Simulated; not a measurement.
Density of states of a CaMgScCu cell (elements on a bcc lattice, relaxed), per eV and atom, broadened by Gaussian smearing of width 0.1 eV and averaged over bins of 0.4 eV, from 8 eV under the Fermi level at most up to where the solved bands end.

Level of theory: DFT PBE, scalar-relativistic, plane waves, PAW.

Plane waves to 420 eV, a k mesh through Γ of 5×5×4 on the computed 16-atom cell and Gaussian smearing (0.10 eV); no spin polarisation.

```yaml
crystal:
  lattice:
    - [7.76912, 0.32297, 0.22013]
    - [0.32140, 7.09228, 0.67568]
    - [0.22342, 0.67969, 7.20824]
  atoms:
    - { symbol: Mg, position: [0.09644, 0.06242, 0.38338] }
    - { symbol: Mg, position: [0.46237, 0.83346, 0.51747] }
    - { symbol: Mg, position: [0.65489, 0.20248, 0.31677] }
    - { symbol: Mg, position: [0.18679, 0.72771, 0.81161] }
    - { symbol: Ca, position: [0.42326, 0.00784, 0.03662] }
    - { symbol: Ca, position: [0.85921, 0.43307, 0.58324] }
    - { symbol: Ca, position: [0.34041, 0.31967, 0.62833] }
    - { symbol: Ca, position: [0.80670, 0.90271, 0.71849] }
    - { symbol: Sc, position: [0.97643, 0.39752, 0.07327] }
    - { symbol: Sc, position: [0.55093, 0.52435, 0.96998] }
    - { symbol: Sc, position: [0.19279, 0.67390, 0.26243] }
    - { symbol: Sc, position: [0.80077, 0.81276, 0.20705] }
    - { symbol: Cu, position: [0.04654, 0.01415, 0.00069] }
    - { symbol: Cu, position: [0.31135, 0.33693, 0.21880] }
    - { symbol: Cu, position: [0.54446, 0.56769, 0.31311] }
    - { symbol: Cu, position: [0.74929, 0.19072, 0.95202] }
```

```
E − E_F (eV) total Cu 3d Sc 3d Cu 4s Mg 3s
       -6.05  0.044  0.000  0.000  0.014  0.010
       -5.65  0.151  0.002  0.002  0.055  0.032
       -5.25  0.154  0.004  0.003  0.064  0.032
       -4.85  0.213  0.010  0.007  0.096  0.035
       -4.45  0.144  0.011  0.006  0.049  0.043
       -4.05  0.306  0.058  0.015  0.068  0.089
       -3.65  1.085  0.769  0.050  0.073  0.090
       -3.25  3.136  2.782  0.094  0.073  0.063
       -2.85  2.229  1.961  0.051  0.048  0.055
       -2.45  0.575  0.303  0.033  0.057  0.063
       -2.05  0.431  0.074  0.058  0.058  0.070
       -1.65  0.421  0.041  0.078  0.053  0.069
       -1.25  0.462  0.029  0.116  0.042  0.061
       -0.85  0.581  0.025  0.189  0.032  0.048
       -0.45  0.762  0.022  0.315  0.023  0.032
       -0.05  0.920  0.021  0.449  0.018  0.020
```

The columns after the total are the largest Löwdin projections on the valence shells of the potentials, so they needn't add up, and the weight of a shell that a potential lacks goes to other orbitals. The cell has no gap on the mesh.

Spin polarisation was left out, and a magnetic state may lie lower.

Cost: 2 runs of about 10 core-minutes in all (earlier runs that led there not counted), on Intel Xeon 6975P-C (Granite Rapids) (shared hosts).